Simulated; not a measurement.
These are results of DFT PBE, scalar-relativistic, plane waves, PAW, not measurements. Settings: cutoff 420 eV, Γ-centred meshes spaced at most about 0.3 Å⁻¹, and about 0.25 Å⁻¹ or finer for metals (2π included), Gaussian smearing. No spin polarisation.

Temperature and zero-point effects are left out.

Compare these two cells of Y₄I, each relaxed at this level.

A.

```
Y I
1.0
     5.66406    0.00000    0.00000
     0.00000    5.66406    0.00000
     0.00000    0.00000    5.66406
Y I
4 1
Direct
  0.00000 0.50000 0.50000
  0.50000 0.00000 0.50000
  0.50000 0.50000 0.00000
  0.00000 0.00000 0.00000
  0.50000 0.50000 0.50000
```

B.

```
Y I
1.0
     4.72165   -4.78681    0.00000
     4.72165    4.78681    0.00000
     0.00000    0.00000    3.84741
Y I
4 1
Direct
  0.73996 0.26004 0.50000
  0.26004 0.73996 0.50000
  0.31747 0.31747 0.00000
  0.68253 0.68253 0.00000
  0.00000 0.00000 0.00000
```

Question: Which form is favoured at zero pressure, and by what margin per atom?

Answer: B is lower, by 235 meV/atom. A has space group Pm-3m (No. 221), 36.3 Å³/atom and no gap on its mesh; B has space group Cmmm (No. 65), 34.8 Å³/atom and no gap. The denser one is the lower, and pressure would at first widen the difference. In A, Y on a site of symmetry 4/mmm has 2 I at 2.83 Å and 12 Y at 4.01 Å; around Y on a site of symmetry m-3m lie 12 Y at 4.01 Å; around I lie 6 Y at 2.83 Å. In B, Y on a site of symmetry m2m is surrounded by 2 I at 3.15 Å, 4 Y at 3.46 Å and 2 Y at 3.85 Å; Y on a site of symmetry 2mm is surrounded by 1 I at 3.00 Å, 5 Y at 3.45–3.46 Å and 2 Y at 3.85 Å; I is surrounded by 6 Y at 3.00–3.15 Å and 2 I at 3.85 Å. Both come from invented guesses.

Spin–orbit coupling, which can matter for I, is left out. A magnetic state wasn't ruled out in cells without spin, among them Pm-3m, Cmmm. Cells relaxed within their symmetry can be saddle points.
